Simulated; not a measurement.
Here is an unrelaxed guess for BeZn3Te4.

Space group P-4m2 (No. 115). a = 4.061 Å, b = 4.061 Å, c = 11.487 Å, α = 90.00°, β = 90.00°, γ = 90.00°
| atom | site | symmetry | x | y | z |
| --- | --- | --- | --- | --- | --- |
| Be | 1b | -4m2 | 0.5000 | 0.5000 | 0.0000 |
| Zn | 2e | 2mm. | 0.0000 | 0.0000 | 0.2500 |
| Zn | 1c | -4m2 | 0.5000 | 0.5000 | 0.5000 |
| Te | 2g | 2mm. | 0.5000 | 0.0000 | 0.3750 |
| Te | 2g | 2mm. | 0.5000 | 0.0000 | 0.8750 |

These are results of DFT PBE, scalar-relativistic, plane waves, PAW, not measurements. Plane waves to 420 eV, a k mesh through Γ of 4×4×2 on the computed 8-atom cell and Gaussian smearing (0.10 eV); no spin polarisation.

The zero of energy is the elements' standard structures at the same level; no fitted shifts are applied.

Q: What does a single point on this coarse mesh give?

A: The pressure is 11.5 GPa (the mean over three directions, positive in compression), the largest force is 1.75 eV/Å, and the energy is −0.25 eV/atom against the elements. The shortest distance is 2.49 Å.

Q: How much does it gain on relaxing, and where does it end?

A: Relaxing gains about 0.17 eV/atom in 10 ionic steps and ends at −0.422 eV/atom on the finer mesh. The symmetry stays P-4m2 (No. 115). The volume per atom grows by 17.0 %, from 23.7 to 27.7 Å³. The shortest distance goes from 2.49 Å (Be–Te and Zn–Te) to 2.51 Å (Be–Te). Conventional cell: a = 4.270 Å, c = 12.162 Å. Around Be lie 4 Te at 2.51 Å; Zn on a site of symmetry 2mm is surrounded by 4 Te at 2.66 Å; around Te on its first site lie 4 Zn at 2.66 Å; 2 more sites not described.

The last run used a 6×6×4 mesh (in the run's order of axes) for its 8-atom cell and Gaussian smearing of 0.02 eV. Spin–orbit coupling, which can matter for Te, is left out. The reference form of Te is held partly by dispersion forces, which this level lacks. The relaxation can't lower the symmetry of the start. Symmetry constrained the relaxation, so the result can be a saddle point.

Wall-clock times with 8 atoms in the input, where recorded: PBE single point, 20 s; PBE cell relaxation (2 runs), 1.9 to 5.4 min each. They ran on one thread of Intel Xeon at 2.5 GHz (Skylake/Cascade Lake). Launch command: `dft run input.yaml --threads 1 --pin off --max-ram 2560MiB --backend cpu --events-out ev --progress --plain --runs-dir out`. Each time covers all that its run computed. The hosts were shared with other jobs. The program was a development build.
